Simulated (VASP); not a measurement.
# W₆Si₁₁: nudged elastic band

W₆Si₁₁, defect, 17 atoms in the cell. PBE, nudged elastic band; PAW potentials W_sv, Si (PBE set).

Path: a Si atom hops into a neighbouring Si vacancy; Moving images: 1.

## Input

INCAR.step1:
```
SYSTEM = Si11W6
PREC = Normal
ENCUT = 250
EDIFF = 1E-6
ISMEAR = 1
SIGMA = 0.1
LREAL = .False.
LASPH = .True.
NELM = 100
ALGO = Normal
LWAVE = .False.
LCHARG = .False.
IBRION = 2
NSW = 100
ISIF = 2
EDIFFG = -0.02
POTIM = 0.5
KPAR = 8
```

INCAR.step3:
```
SYSTEM = Si11W6
PREC = Normal
ENCUT = 250
EDIFF = 1E-6
ISMEAR = 1
SIGMA = 0.1
LREAL = .False.
LASPH = .True.
NELM = 100
ALGO = Normal
LWAVE = .False.
LCHARG = .False.
IBRION = 1
POTIM = 0.3
NSW = 200
EDIFFG = -0.05
SPRING = -5
IMAGES = 1
KPAR = 8
```

KPOINTS:
```
k-points
0
Gamma
  7 4 3
```

00/POSCAR:
```
Si11W6
1.0
   -1.6069000000      1.6069000000      3.9149500000
    3.2138000000     -3.2138000000      7.8299000000
    4.8207000000      4.8207000000    -11.7448500000
W Si
6 11
Direct
    0.0093525882      0.9931557001      0.9992692876
    0.0031890194      0.0026790551      0.3362687932
    0.9856459085      0.9928240431      0.6587871219
    0.9996887115      0.5060153149      0.0007402755
    0.0082312541      0.5047069151      0.3409823993
    0.9935277700      0.4986577870      0.6634662615
    0.6392392571      0.3312544622      0.3230304925
    0.6802706659      0.3309318717      0.6708578062
    0.6668110247      0.8344068701      0.9995399600
    0.6670350496      0.8250803981      0.3284955023
    0.6697456389      0.8471347853      0.6765784796
    0.3404336062      0.1765365971      0.0001971269
    0.3333706868      0.1658360249      0.3330867615
    0.3433233998      0.1728978689      0.6760324230
    0.3470988314      0.6573726947      0.9999956031
    0.3176462032      0.6621737524      0.3270651537
    0.3300903848      0.6656858594      0.6656065523
```

01/POSCAR:
```
Si11W6
1.0
   -1.6069000000      1.6069000000      3.9149500000
    3.2138000000     -3.2138000000      7.8299000000
    4.8207000000      4.8207000000    -11.7448500000
W Si
6 11
Direct
    0.0005303647      0.9859639004      0.9992546429
   -0.0043833414     -0.0027524707      0.3366448647
    0.9740214883      0.9867248275      0.6556034271
    0.9800225801      0.5043125696      0.0007453555
    0.0065314447      0.5035516387      0.3443965694
    0.9849362846      0.4930289420      0.6633551379
    0.6379004776      0.3241321966      0.3229769043
    0.6629521762      0.3276898091      0.6686296564
    0.6502480545      0.8335022246      0.9997754255
    0.6590382317      0.8252138097      0.3316640925
    0.6679304149      0.8382526653      0.6753074349
    0.4902764867      0.2451382428     -0.0000000018
    0.3176007717      0.1625866581      0.3313703474
    0.3426524572      0.1661442813      0.6770231014
    0.3303048972      0.6567742447      1.0002245748
    0.3126225088      0.6520238083      0.3246925648
    0.3215147024      0.6650626520      0.6683359022
```

02/POSCAR:
```
Si11W6
1.0
   -1.6069000000      1.6069000000      3.9149500000
    3.2138000000     -3.2138000000      7.8299000000
    4.8207000000      4.8207000000    -11.7448500000
W Si
6 11
Direct
   -0.0191357663      0.9842611655      0.9992597274
   -0.0129748317     -0.0083813187      0.3365337386
    0.9723216759      0.9855695552      0.6590175987
    0.9712003578      0.4971207594      0.0007307064
   -0.0050929720      0.4974524195      0.3412128730
    0.9773639288      0.4875974193      0.6637312121
    0.6372295718      0.3173786233      0.3239676111
    0.6471822755      0.3244404471      0.6669132470
    0.6334541214      0.8329037644      1.0000043950
    0.6504625454      0.8245905932      0.3343934371
    0.6629066942      0.8281027063      0.6729348310
    0.6401193654      0.3137398891     -0.0001971303
    0.3002822683      0.1593445908      0.3291421931
    0.3413136404      0.1590220012      0.6769694848
    0.3137419257      0.6558696092      1.0004600424
    0.3108073109      0.6431417030      0.3234215350
    0.3135178884      0.6651960725      0.6715044977
```

POSCAR.step1:
```
Si11W6
1.0
   -1.6069000000      1.6069000000      3.9149500000
    3.2138000000     -3.2138000000      7.8299000000
    4.8207000000      4.8207000000    -11.7448500000
W Si
6 11
Direct
    0.0000000000      0.0000000000      0.0000000000
    0.0000000000      0.0000000000      0.3333333333
    0.0000000000      0.0000000000      0.6666666667
    0.0000000000      0.5000000000      0.0000000000
    0.0000000000      0.5000000000      0.3333333333
    0.0000000000      0.5000000000      0.6666666667
    0.6653000000      0.3326500000      0.3333333333
    0.6653000000      0.3326500000      0.6666666667
    0.6653000000      0.8326500000      0.0000000000
    0.6653000000      0.8326500000      0.3333333333
    0.6653000000      0.8326500000      0.6666666667
    0.3347000000      0.1673500000      0.0000000000
    0.3347000000      0.1673500000      0.3333333333
    0.3347000000      0.1673500000      0.6666666667
    0.3347000000      0.6673500000      0.0000000000
    0.3347000000      0.6673500000      0.3333333333
    0.3347000000      0.6673500000      0.6666666667
```

POSCAR.step2:
```
Si11W6
1.0
   -1.6069000000      1.6069000000      3.9149500000
    3.2138000000     -3.2138000000      7.8299000000
    4.8207000000      4.8207000000    -11.7448500000
W Si
6 11
Direct
    0.0000000000      0.0000000000      0.0000000000
    0.0000000000      0.0000000000      0.3333333333
    0.0000000000      0.0000000000      0.6666666667
    0.0000000000      0.5000000000      0.0000000000
    0.0000000000      0.5000000000      0.3333333333
    0.0000000000      0.5000000000      0.6666666667
    0.6653000000      0.3326500000      0.3333333333
    0.6653000000      0.3326500000      0.6666666667
    0.6653000000      0.8326500000      0.0000000000
    0.6653000000      0.8326500000      0.3333333333
    0.6653000000      0.8326500000      0.6666666667
    0.6653000000      0.3326500000      0.0000000000
    0.3347000000      0.1673500000      0.3333333333
    0.3347000000      0.1673500000      0.6666666667
    0.3347000000      0.6673500000      0.0000000000
    0.3347000000      0.6673500000      0.3333333333
    0.3347000000      0.6673500000      0.6666666667
```

Commands (each step's output is kept before the next begins):
```
cat potpaw_PBE.64/W_sv/POTCAR potpaw_PBE.64/Si/POTCAR > POTCAR
cp INCAR.step1 INCAR
cp POSCAR.step1 POSCAR
mpirun -np 8 vasp_std > vasp.out
cp POSCAR.step2 POSCAR
mpirun -np 8 vasp_std > vasp.out
# 00 and 02 hold the relaxed ends, the second shifted as a whole so that the mean position stays; the images between are interpolated (pair-distance (IDPP))
cp INCAR.step3 INCAR
mpirun -np 8 vasp_std > vasp.out
```

## Result

- Barrier (eV): 1.329
- Barrier of the reverse step (eV): 1.329
- Energy of the second end over the first (eV): 0.000
- Top of the path (share of its length): 0.50
- Length of the path (Å): 2.37
- Steps of the band: 7
- Ionic steps, all stages: 27
- Electronic steps, all stages: 213

Energy along the relaxed band:

| Image | Distance along the path (Å) | Energy above the first end (eV) | Slope along the path (eV/Å) | Largest force across the path (eV/Å) |
|---|---|---|---|---|
| 0 | 0.000 | 0.000 | relaxed end |  |
| 1 | 1.187 | 1.329 | -0.000 | 0.025 |
| 2 | 2.374 | 0.000 | relaxed end |  |

The cell is WSi2 (18 atoms) with one Si atom missing.

The two ends have the same energy within 0.01 eV.

Limits: the cell holds 17 atoms, so the vacancy or interstitial meets its own images and the barrier isn't that of a lone defect; the middle image stays on the straight, symmetric line between the sites; a way around it wasn't tried; a single image in the middle can't show two humps with a dip between them, and says nothing of the springs.

VASP 6.6.1 took 1010 s on 8 cores (Intel Xeon Platinum 8488C (Sapphire Rapids)), a shared host.
